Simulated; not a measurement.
# Transmission past a defect: Ta wire along [111], 3 atoms a period, Co in place of one Ta, part 2 of 4

Aim: how much does this defect scatter, and at which energies?

DFT PBE, plane waves, PAW; relaxation of a wire's period (the session's first sound run).

So far. Step 2 (Relaxation of atoms and period): The cell's length comes to 2.693 Å with spin left out.

## Step 3: The wire at its relaxed period

This step: DFT PBE, plane waves, PAW; channels and complex bands of a perfect wire.

At the relaxed period the Bloch states of the perfect wire are found at each energy: those that move forward count the open channels, and those that decay describe how a disturbance dies away inside the wire itself. An energy step of 0.035 eV is under the 0.039 eV that the program asks for its thermal average at 300 K.

input.yaml reads:

```yaml
crystal:
  lattice:
    - [9.148, 0.0, 0.0]
    - [0.0, 9.511, 0.0]
    - [0.0, 0.0, 2.6925944663]
  atoms:
    - { symbol: Ta, position: [0.380367183, 0.371990335, 0.000880027] }
    - { symbol: Ta, position: [0.380367183, 0.627985341, 0.332453306] }
    - { symbol: Ta, position: [0.610887247, 0.499987838, 0.666666667] }
kpoints:
  mp_grid: { grid: [1, 1, 30] }
scf:
  occupations: { method: fermi_dirac, width: 0.05 }
hamiltonian:
  xc: pbe
output:
  transmission:
    e_range: [-1.26, 1.26]
    de: 0.035
    kmesh: [1, 1]
    reduced_basis: true
    leads: [[0, 0]]
basis:
  ecutwfc: "350 eV"
```

Launch:

```sh
> dft run input.yaml --threads 4 --pin off --max-ram 16384MiB --backend cpu --events-out ev --progress --plain --runs-dir out
```

Numbers of over 12 decimals in the logs are rounded to 6 here.

The program printed:

```text
Warning: basis.ecutwfc = 350 eV is below the records' recommended 420 eV, and the density's cutoff is lower with it unless basis.ecutrho_ratio is high enough to keep the records' density cutoff: compare with a run at a higher cutoff
[...]
Crystal: 3 atoms, lattice volume = 234.274 Å³
Basis set: ecut = 350 eV, 3479 PW (Γ)
Bands: 24, of which v1, the nominal top of the filled ones, is band 20 counted from 1 (19 counted from 0)
Symmetry: 2 space group operations
[...]
k-points: 16 of 30
[...]
SCF iter   1: F=—  HF=-29789.258252 eV  |F-HF|=—  |Δ(HF+E_count)|=         —  Δρ=8.45e-3  dr2=3.04e-1  ethr=1.77e-3  ⟨swp⟩=7.2  Hψ=1900  notcnv=0
[...]
SCF iter   8: F=-29789.209344 eV  HF=-29789.209344 eV  |F-HF|=2.25e-8  |Δ(HF+E_count)|=   2.40e-7  Δρ=2.88e-6  dr2=4.56e-8  ethr=2.56e-10  ⟨swp⟩=6.0  Hψ=1184  notcnv=0
SCF 1 converged in 8 iterations: F = -29789.209344 eV  dr2 = 4.56e-8
[...]
transmission: 4 of 24 steps passed
transmission: 8 of 24 steps passed
[...]
transmission: 24 of 24 steps passed
SCF converged after 8 iterations
Free energy (F): -29789.209344 eV
[...]
Internal energy: -29789.156870 eV  (E = F + TS)
E sigma→0 (E₀):  -29789.183107 eV
Entropy (-TS):   -0.052474 eV (-17.491 meV/atom)
Fermi energy:    1.625312 eV
[...]
--- Band table (eV; the first three rows and the last of 16) ---
  k-point 0: bands = [... 16 lower, 0.6143, 0.6283, 0.8896, 1.6763, 1.6870, 2.0038, 2.2004, 3.0765]
  k-point 1: bands = [... 16 lower, 0.5772, 0.6826, 0.9229, 1.6231, 1.7318, 1.9797, 2.2233, 3.0448]
  k-point 2: bands = [... 16 lower, 0.5433, 0.7629, 1.0219, 1.5599, 1.7353, 1.9623, 2.2723, 2.9448]
  k-point 15: bands = [... 16 lower, -0.0595, 0.3185, 2.7119, 2.7248, 2.7836, 3.2560, 3.2622, 4.7430]
--- Transmission ---
  basis      : 635 plane waves across, 4 finite elements along
  points     : 1, standing for a mesh of 1 x 1
  filling    : by the input's occupations and mesh, since the crystals that have channels conduct as metals do. If one of these is a semiconductor, that mesh has misplaced its level
  energies   : 73 from -1.260000 to 1.260000 eV about the Fermi level, 0.035000 eV apart; the leads are filled to 0.000000 eV, and channels, transmission and decay are at 0.000000 eV
  crystal 0  : Ta3, at the sites [0, 0], period 2.6926 Å: whole cells are its period
    offset         : up to 0.0000 Å between an atom of the period and one for which it stands
    filled         : 1.0 meV over the level at which it is neutral
    channels       : 7.000000e0 a spin
    conductance    : 5.6631e14 S/m² at 300 K; may be off by some 0.1 % by where its bands' edges are placed, 0.2 % from the distance to neutral
```

Wall time 56 s (4 threads of Arm Neoverse V2, shared host); peak memory 1.1 GiB.

This step gave:

* energy at zero smearing: -29789.1831 eV
* channels at the energy nearest the Fermi level, one spin: 7
* conductance of the lead as this run defines it: 6.359 G₀
* band gap: 0 eV

Open channels of the lead, one spin against energy, zero at the Fermi level:

energy (eV), open channels of the lead, one spin and a bar from the least value:
```
    -1.26       2.00 
    -1.19       2.00 
    -1.12       2.00 
    -1.05       2.00 
    -0.98       2.00 
    -0.91       2.00 
    -0.84       2.00 
    -0.77       2.00 
    -0.70       3.00 ######
    -0.63       3.00 ######
    -0.59       3.00 ######
    -0.53       3.00 ######
    -0.46       5.00 ##################
    -0.39       5.00 ##################
    -0.32       5.00 ##################
    -0.24       3.00 ######
    -0.17       5.00 ##################
    -0.10       7.00 ##############################
    -0.04       7.00 ##############################
     0.00       7.00 ##############################
     0.04       5.00 ##################
     0.10       5.00 ##################
     0.17       3.00 ######
     0.24       3.00 ######
     0.32       3.00 ######
     0.39       4.00 ############
     0.46       6.00 ########################
     0.53       6.00 ########################
     0.59       7.00 ##############################
     0.63       7.00 ##############################
     0.70       7.00 ##############################
     0.77       7.00 ##############################
     0.84       5.00 ##################
     0.91       7.00 ##############################
     0.98       7.00 ##############################
     1.05       7.00 ##############################
     1.12       7.00 ##############################
     1.19       6.00 ########################
     1.26       6.00 ########################
```

The slowest values at each energy, most degenerate partners merged, listed up to 1.5 1/Å. Table of Im kz of the slowest decaying states by energy, zero at the Fermi level:

| energy (eV) | decay 1 (Å⁻¹) | decay 2 (Å⁻¹) | decay 3 (Å⁻¹) | decay 4 (Å⁻¹) |
| --- | --- | --- | --- | --- |
| -1.190 | 0.107 | 0.116 | 0.250 | 0.272 |
| -1.015 | 0.121 | 0.134 | 0.224 | 0.239 |
| -0.805 | 0.112 | 0.126 | 0.131 | 0.244 |
| -0.595 | 0.0818 | 0.155 | 0.213 | 0.275 |
| -0.385 | 0.162 | 0.177 | 0.263 | 0.389 |
| -0.210 | 0.0991 | 0.227 | 0.248 | 0.408 |
| 0.000 | 0.218 | 0.258 | 0.423 | 0.462 |
| 0.210 | 0.077 | 0.0823 | 0.169 | 0.271 |
| 0.385 | 0.0359 | 0.0738 | 0.0878 | 0.274 |
| 0.595 | 0.126 | 0.279 | 0.436 | 0.495 |
| 0.805 | 0.0141 | 0.141 | 0.311 | 0.436 |
| 1.015 | 0.132 | 0.339 | 0.433 | 0.476 |
| 1.190 | 0.0632 | 0.102 | 0.347 | 0.429 |

By hand: the program gives 5.6631 × 10^14 S/m² over the cell's cross-section of 87.01 Å² = 8.701 × 10^-19 m², so one cell conducts 4.927 × 10^-4 S. Divided by G0 = 2e²/h = 7.748 × 10^-5 S this is 6.36 G0, a resistance of 2.03 kΩ.

At the computed energy nearest the Fermi level there are 7 channels a spin, and the thermal average gives 6.36 G₀.

## Step 4: Relaxing the junction

This step: DFT PBE, plane waves, PAW; relaxation of a junction in a wire, ends held.

System of this step: Ta wire along [111], 3 atoms a period, Co in place of one Ta. The cell holds 27 atoms: 26 Ta and 1 Co. Cell: a = 9.148 Å, b = 9.511 Å, c = 24.233 Å, α = 90.0°, β = 90.0°, γ = 90.0°. Regions: held atoms, 18 atoms (18 Ta); free atoms, 9 atoms (8 Ta and 1 Co). Vacuum lies along a and b. The structure's axis is c.

9 atoms at the defect are free to relax, while 18 stay where the perfect wire has them, so that the ends still repeat as a lead. The cutoff is set under the files' recommended one to save time.

input.yaml reads:

```yaml
crystal:
  lattice:
    - [9.148, 0.0, 0.0]
    - [0.0, 9.511, 0.0]
    - [0.0, 0.0, 24.2333501969]
  atoms:
    - { symbol: Ta, position: [0.380367183, 0.371990335, 9.7781e-05] }
    - { symbol: Ta, position: [0.380367183, 0.627985341, 0.036939256] }
    - { symbol: Ta, position: [0.610887247, 0.499987838, 0.074074074] }
    - { symbol: Ta, position: [0.380367183, 0.371990335, 0.111208892] }
    - { symbol: Ta, position: [0.380367183, 0.627985341, 0.148050367] }
    - { symbol: Ta, position: [0.610887247, 0.499987838, 0.185185185] }
    - { symbol: Ta, position: [0.380367183, 0.371990335, 0.222320003] }
    - { symbol: Ta, position: [0.380367183, 0.627985341, 0.259161478] }
    - { symbol: Ta, position: [0.610887247, 0.499987838, 0.296296296] }
    - { symbol: Ta, position: [0.380367183, 0.371990335, 0.333431114] }
    - { symbol: Ta, position: [0.380367183, 0.627985341, 0.37027259] }
    - { symbol: Ta, position: [0.610887247, 0.499987838, 0.407407407] }
    - { symbol: Ta, position: [0.380367183, 0.371990335, 0.444542225] }
    - { symbol: Co, position: [0.380367183, 0.627985341, 0.481383701], spin: 2.0 }
    - { symbol: Ta, position: [0.610887247, 0.499987838, 0.518518519] }
    - { symbol: Ta, position: [0.380367183, 0.371990335, 0.555653336] }
    - { symbol: Ta, position: [0.380367183, 0.627985341, 0.592494812] }
    - { symbol: Ta, position: [0.610887247, 0.499987838, 0.62962963] }
    - { symbol: Ta, position: [0.380367183, 0.371990335, 0.666764447] }
    - { symbol: Ta, position: [0.380367183, 0.627985341, 0.703605923] }
    - { symbol: Ta, position: [0.610887247, 0.499987838, 0.740740741] }
    - { symbol: Ta, position: [0.380367183, 0.371990335, 0.777875559] }
    - { symbol: Ta, position: [0.380367183, 0.627985341, 0.814717034] }
    - { symbol: Ta, position: [0.610887247, 0.499987838, 0.851851852] }
    - { symbol: Ta, position: [0.380367183, 0.371990335, 0.88898667] }
    - { symbol: Ta, position: [0.380367183, 0.627985341, 0.925828145] }
    - { symbol: Ta, position: [0.610887247, 0.499987838, 0.962962963] }
magnetization:
  spin_polarized: true
kpoints:
  mp_grid: { grid: [1, 1, 2] }
scf:
  occupations: { method: fermi_dirac, width: 0.1 }
hamiltonian:
  xc: pbe
relax:
  constraints:
    - { sites: [0, 1, 2, 3, 4, 5, 6, 7, 8, 18, 19, 20, 21, 22, 23, 24, 25, 26] }
  f_tol: 0.06
  max_steps: 35
basis:
  ecutwfc: "350 eV"
```

The program printed:

```text
[...]
Crystal: 27 atoms, lattice volume = 2108.462 Å³
Basis set: ecut = 350 eV, 31339 PW (Γ), exchange–correlation on 120×120×300 points (8 copies of the dense FFT grid, shifted against one another)
Bands: 215, of which v1, the nominal top of the filled ones, is band 178 counted from 1 (177 counted from 0)
Symmetry: 1 space group operations
[...]
k-points: 2
[...]
Starting moments: Σ|m| = 2 μB on 1 of 27 sites
[...]
SCF iter   1: F=—  HF=-263338.690404 eV  |F-HF|=—  |Δ(HF+E_count)|=         —  Δρ=2.19e-2 (↑2.17e-2 ↓2.19e-2)  dr2=1.81e2  dr2_m=6.26e-2  M=2.008 μB ∫|m|=2.513 μB  β_m=0.30  ethr=3.10e-3  ⟨swp⟩=7.5  Hψ=3737  notcnv=0
[...]
spin=Collinear: LDOS preconditioning applied to the charge; magnetization (m = ρ↑ − ρ↓) channel mixes plain (no charge-response kernel on spin).
SCF iter   2: F=—  HF=-263305.683663 eV  |F-HF|=—  |Δ(HF+E_count)|=    3.30e1  Δρ=1.22e-2 (↑1.20e-2 ↓1.22e-2)  dr2=4.25e1  dr2_m=4.36e-2  M=1.826 μB ∫|m|=2.526 μB  β_m=0.42  ethr=3.10e-3  ⟨swp⟩=5.0  Hψ=2196  notcnv=0
[...]
SCF iter  12: F=-263297.979150 eV  HF=-263297.979158 eV  |F-HF|=7.31e-6  |Δ(HF+E_count)|=   2.76e-5  Δρ=1.77e-5 (↑1.20e-5 ↓1.77e-5)  dr2=1.60e-5  dr2_m=3.23e-6  M=1.019 μB ∫|m|=1.947 μB  ethr=5.82e-9  ⟨swp⟩=2.0  Hψ=2856  notcnv=0
SCF 1 converged in 12 iterations: F = -263297.979150 eV  dr2 = 1.60e-5
[...]
relax step   1: F+E_penalty+E_count = -263297.97915046 eV  Δ(F+E_penalty+E_count) = +0.000e0 eV  max|allowed force component| = 1.922e0 eV/Å  Δτ_max = 0.0000 Å  (12 SCF iters, dr2 threshold 9.00e-5 eV, accepted)
[...]
Starting moments: Σ|m| = 2 μB on 1 of 27 sites; this step starts from the density that it was given
[...]
SCF iter   1: F=—  HF=-263298.589176 eV  |F-HF|=—  |Δ(HF+E_count)|=         —  Δρ=8.64e-3 (↑8.64e-3 ↓7.59e-3)  dr2=2.87e0  dr2_m=1.05e0  M=0.606 μB ∫|m|=1.364 μB  β_m=0.30  ethr=7.03e-4  ⟨swp⟩=1.8  Hψ=3071  notcnv=0
eigensolver tolerance schedule calibrated: the retry pair's looser diagonalisation under-reported the residual by θ = 0.13 (0.20/decade); ethr = c·dr2/N_el runs at the constant in force after the calibration composes with the one it found (an armed cap, an earlier calibration), c = 2.4e-2
[...]
SCF iter   2: F=—  HF=-263298.411557 eV  |F-HF|=—  |Δ(HF+E_count)|=   1.78e-1  Δρ=6.07e-3 (↑6.07e-3 ↓5.90e-3)  dr2=8.36e-1  dr2_m=6.21e-1  M=0.571 μB ∫|m|=1.290 μB  β_m=0.56  ethr=1.97e-4  ⟨swp⟩=2.2  Hψ=1490  notcnv=0
[...]
SCF iter  14: F=-263298.470476 eV  HF=-263298.470480 eV  |F-HF|=4.38e-6  |Δ(HF+E_count)|=   3.96e-6  Δρ=7.96e-6 (↑7.76e-6 ↓7.96e-6)  dr2=4.99e-6  dr2_m=5.17e-8  M=-0.001 μB ∫|m|=0.008 μB  ethr=2.10e-10  ⟨swp⟩=1.0  Hψ=3185  notcnv=0
WARN: the starting moments were not kept: the SCF closed with an absolute magnetisation of 8.3e-3 μB, where they sum to 2 μB in size (1 site). That is at most 0.1 of that sum. Measured as dr2_m measures the in/out step, that magnetisation stands 2.1e-6 eV from none, at or under the dr2_threshold of 1.0e-4 eV: it is no larger than a step whose dr2_m would equal this threshold. The system may hold no moment; this SCF s [...]
SCF 2 converged in 14 iterations: F = -263298.470476 eV  dr2 = 4.99e-6
[...]
relax step   2: F+E_penalty+E_count = -263298.47047610 eV  Δ(F+E_penalty+E_count) = -4.913e-1 eV  max|allowed force component| = 1.216e0 eV/Å  Δτ_max = 0.1991 Å  (14 SCF iters, dr2 threshold 1.00e-4 eV, accepted)
[...]
SCF iter  13: F=-263298.676760 eV  HF=-263298.676760 eV  |F-HF|=1.01e-7  |Δ(HF+E_count)|=   2.10e-6  Δρ=4.11e-6 (↑4.11e-6 ↓3.63e-6)  dr2=4.56e-7  dr2_m=1.95e-7  M=-0.018 μB ∫|m|=0.025 μB  ethr=9.64e-11  ⟨swp⟩=1.0  Hψ=2894  notcnv=0
the starting moments were not kept: the SCF closed with an absolute magnetisation of 2.4e-2 μB, where they sum to 2 μB in size (1 site). That is at most 0.1 of that sum. Measured as dr2_m measures the in/out step, that magnetisation stands 1.7e-5 eV from none, at or under the dr2_threshold of 9.2e-5 eV: it is no larger than a step whose dr2_m would equal this threshold.
SCF 3 converged in 13 iterations: F = -263298.676760 eV  dr2 = 4.56e-7
relax step   3: F+E_penalty+E_count = -263298.67675987 eV  Δ(F+E_penalty+E_count) = -2.063e-1 eV  max|allowed force component| = 2.182e-1 eV/Å  Δτ_max = 0.1943 Å  (13 SCF iters, dr2 threshold 9.24e-5 eV, accepted)
[... from here on, the SCF cycles and remarks between the steps are left out ...]
relax step   4: F+E_penalty+E_count = -263298.77250210 eV  Δ(F+E_penalty+E_count) = -9.574e-2 eV  max|allowed force component| = 2.639e-1 eV/Å  Δτ_max = 0.1942 Å  (18 SCF iters, accepted)
relax step   5: F+E_penalty+E_count = -263298.89762344 eV  Δ(F+E_penalty+E_count) = -1.251e-1 eV  max|allowed force component| = 4.765e-1 eV/Å  Δτ_max = 0.2000 Å  (9 SCF iters, dr2 threshold 4.35e-6 eV, accepted)
relax step   6: F+E_penalty+E_count = -263299.09658618 eV  Δ(F+E_penalty+E_count) = -1.990e-1 eV  max|allowed force component| = 7.131e-1 eV/Å  Δτ_max = 0.1951 Å  (10 SCF iters, dr2 threshold 1.00e-4 eV, accepted)
relax step   7: F+E_penalty+E_count = -263299.33562652 eV  Δ(F+E_penalty+E_count) = -2.390e-1 eV  max|allowed force component| = 6.221e-1 eV/Å  Δτ_max = 0.1946 Å  (11 SCF iters, dr2 threshold 1.00e-4 eV, accepted)
relax step   8: F+E_penalty+E_count = -263299.55773575 eV  Δ(F+E_penalty+E_count) = -2.221e-1 eV  max|allowed force component| = 5.357e-1 eV/Å  Δτ_max = 0.2000 Å  (12 SCF iters, dr2 threshold 1.00e-4 eV, accepted)
relax step   9: F+E_penalty+E_count = -263299.70449268 eV  Δ(F+E_penalty+E_count) = -1.468e-1 eV  max|allowed force component| = 4.645e-1 eV/Å  Δτ_max = 0.2000 Å  (8 SCF iters, dr2 threshold 1.00e-4 eV, accepted)
relax step  10: F+E_penalty+E_count = -263299.76586823 eV  Δ(F+E_penalty+E_count) = -6.138e-2 eV  max|allowed force component| = 1.192e-1 eV/Å  Δτ_max = 0.1032 Å  (13 SCF iters, dr2 threshold 1.00e-4 eV, accepted)
relax step  11: F+E_penalty+E_count = -263299.74153152 eV  Δ(F+E_penalty+E_count) = +2.434e-2 eV  max|allowed force component| = 2.672e-1 eV/Å  Δτ_max = 0.1538 Å  (17 SCF iters, rejected (line search))
relax step  12: F+E_penalty+E_count = -263299.77484996 eV  Δ(F+E_penalty+E_count) = -8.982e-3 eV  max|allowed force component| = 1.073e-1 eV/Å  Δτ_max = 0.0746 Å  (16 SCF iters, accepted)
SCF iter   1: F=—  HF=-263299.776494 eV  |F-HF|=—  |Δ(HF+E_count)|=         —  Δρ=9.75e-4 (↑9.75e-4 ↓9.20e-4)  dr2=6.04e-2  dr2_m=1.34e-2  M=0.008 μB ∫|m|=0.013 μB  β_m=0.65  ethr=9.07e-5  ⟨swp⟩=2.0  Hψ=1452  notcnv=0
[...]
SCF iter  15: F=-263299.776653 eV  HF=-263299.776653 eV  |F-HF|=1.75e-9  |Δ(HF+E_count)|=   6.17e-9  Δρ=2.05e-7 (↑2.05e-7 ↓1.49e-7)  dr2=2.48e-9  dr2_m=2.46e-10  M=-0.000 μB ∫|m|=0.001 μB  ethr=1.15e-11  ⟨swp⟩=1.0  Hψ=3144  notcnv=0
[...]
SCF 13 converged in 15 iterations: F = -263299.776653 eV  dr2 = 2.48e-9
relax step  13: F+E_penalty+E_count = -263299.77665315 eV  Δ(F+E_penalty+E_count) = -1.803e-3 eV  max|allowed force component| = 2.689e-2 eV/Å  Δτ_max = 0.0289 Å  (15 SCF iters, accepted)
SCF converged after 15 iterations
Magnetization: -0.0004 μB (177.4998 up, 177.5002 down)
Absolute magnetization: 0.0008 μB (∫|ρ↑−ρ↓|, with the PAW one-centre terms)
[...]
Per-site moments (μB) at R_I (Å): [(7.390365586098045e-7, 1.069734), (8.724888338460926e-7, 1.069734), (1.8312372348669983e-6, 1.070823), (6.297293852906869e-7, 1.069734), (2.0005635651066413e-6, 1.069734), (7.215947615844579e-7, 1.070823), (9.820071461828924e-7, 1.069734), (6.426954197055847e-7, 1.069734), (-7.187761892426548e-6, 1.070823), (7.221838901545444e-6, 1.072929), (-6.510440070710907e-7, 1.059200), (-7.741 [...]
Free energy (F): -263299.776653 eV
[...]
Internal energy: -263298.367510 eV  (E = F + TS)
E sigma→0 (E₀):  -263299.072081 eV
Entropy (-TS):   -1.409143 eV (-52.190 meV/atom)
Fermi energy:    1.624237 eV
[...]
--- Forces (eV/Å), atoms counted from 1 ---
  atom   1  Ta     0.02969438    -0.03451049     0.04527340
  atom   2  Ta     0.05722238    -0.00373071     0.12695723
  atom   3  Ta    -0.09542525     0.00096986     0.07392102
  atom   4  Ta    -0.05242003     0.03712070     0.13770918
  atom   5  Ta    -0.11477298     0.14876024     0.10746359
  atom   6  Ta     0.33110032    -0.08670283     0.08339380
  atom   7  Ta    -0.05775065    -0.07024214    -0.03696526
  atom   8  Ta     0.11936302     0.18310951     0.13043093
  atom   9  Ta    -0.41586992    -0.24828809     0.51735566
  atom  10  Ta    -0.00713045    -0.01586325     0.02308506
  atom  11  Ta     0.00070384    -0.01484020     0.02164532
  atom  12  Ta     0.00642885    -0.00664152    -0.02540971
  atom  13  Ta    -0.01674522     0.00577526    -0.00866198
  atom  14  Co     0.01086478     0.00296839    -0.00254516
  atom  15  Ta     0.01753246     0.00334374     0.01058643
  atom  16  Ta    -0.00038107     0.01139206    -0.02552656
  atom  17  Ta    -0.02688948    -0.00034184    -0.00384198
  atom  18  Ta     0.01451097    -0.00329067    -0.00148395
  atom  19  Ta     0.44124928     0.30096615    -0.47627084
  atom  20  Ta    -0.22323806    -0.07388837    -0.25025127
  atom  21  Ta     0.14257301     0.00106919     0.13353454
  atom  22  Ta    -0.12232737    -0.33669798    -0.05766582
  atom  23  Ta    -0.07966184     0.16264573    -0.15170620
  atom  24  Ta    -0.01114820     0.05678128    -0.12817480
  atom  25  Ta     0.05611538     0.09314063    -0.05931641
  atom  26  Ta    -0.03713693    -0.05847442    -0.15607329
  atom  27  Ta     0.03358266    -0.05449941    -0.02746610
  max |Σ_I F_I| component: 4.39e-5 eV/Å
--- Relaxed structure (13 steps of the walk, 12 accepted, 0 SCFs on fresh bases) ---
  F+E_penalty+E_count = -263299.77665315 eV   max|allowed force component| = 2.689e-2 eV/Å
  atoms:
    - { symbol: Ta, position: [0.380367183, 0.371990, 9.7781e-5] }
    - { symbol: Ta, position: [0.380367183, 0.627985, 0.036939256] }
    - { symbol: Ta, position: [0.610887, 0.499988, 0.074074074] }
    - { symbol: Ta, position: [0.380367183, 0.371990, 0.111209] }
    - { symbol: Ta, position: [0.380367183, 0.627985, 0.148050367] }
    - { symbol: Ta, position: [0.610887, 0.499988, 0.185185185] }
    - { symbol: Ta, position: [0.380367183, 0.371990, 0.222320003] }
    - { symbol: Ta, position: [0.380367183, 0.627985, 0.259161478] }
    - { symbol: Ta, position: [0.610887, 0.499988, 0.296296296] }
    - { symbol: Ta, position: [0.371628, 0.388670, 0.334427] }
    - { symbol: Ta, position: [0.428648, 0.636725, 0.376398] }
    - { symbol: Ta, position: [0.562701, 0.426937, 0.423781] }
    - { symbol: Ta, position: [0.292064, 0.429611, 0.448323] }
    - { symbol: Co, position: [0.389861, 0.631872, 0.481324] }
    - { symbol: Ta, position: [0.616916, 0.596082, 0.517334] }
    - { symbol: Ta, position: [0.478001, 0.369977, 0.539462] }
    - { symbol: Ta, position: [0.354028, 0.587551, 0.584733] }
    - { symbol: Ta, position: [0.603080, 0.513922, 0.629511] }
    - { symbol: Ta, position: [0.380367183, 0.371990, 0.666764447] }
    - { symbol: Ta, position: [0.380367183, 0.627985, 0.703605923] }
    - { symbol: Ta, position: [0.610887, 0.499988, 0.740740741] }
    - { symbol: Ta, position: [0.380367183, 0.371990, 0.777875559] }
    - { symbol: Ta, position: [0.380367183, 0.627985, 0.814717034] }
    - { symbol: Ta, position: [0.610887, 0.499988, 0.851851852] }
    - { symbol: Ta, position: [0.380367183, 0.371990, 0.888987] }
    - { symbol: Ta, position: [0.380367183, 0.627985, 0.925828145] }
    - { symbol: Ta, position: [0.610887, 0.499988, 0.962962963] }
```

It took 10 min on 4 threads; peak memory 5.1 GiB; 40 min of CPU time.

[end of part 2 of 4]

[Logs are printed without paths, hosts, clocks, repeated set-up lines and the standing remarks that a program may print on its own settings, such as how far it seeks lower states.]

[Hosts, paths, dates, database ids (printed as entryN), source tags and the programs' standing remarks are cut or masked in the printed files.]
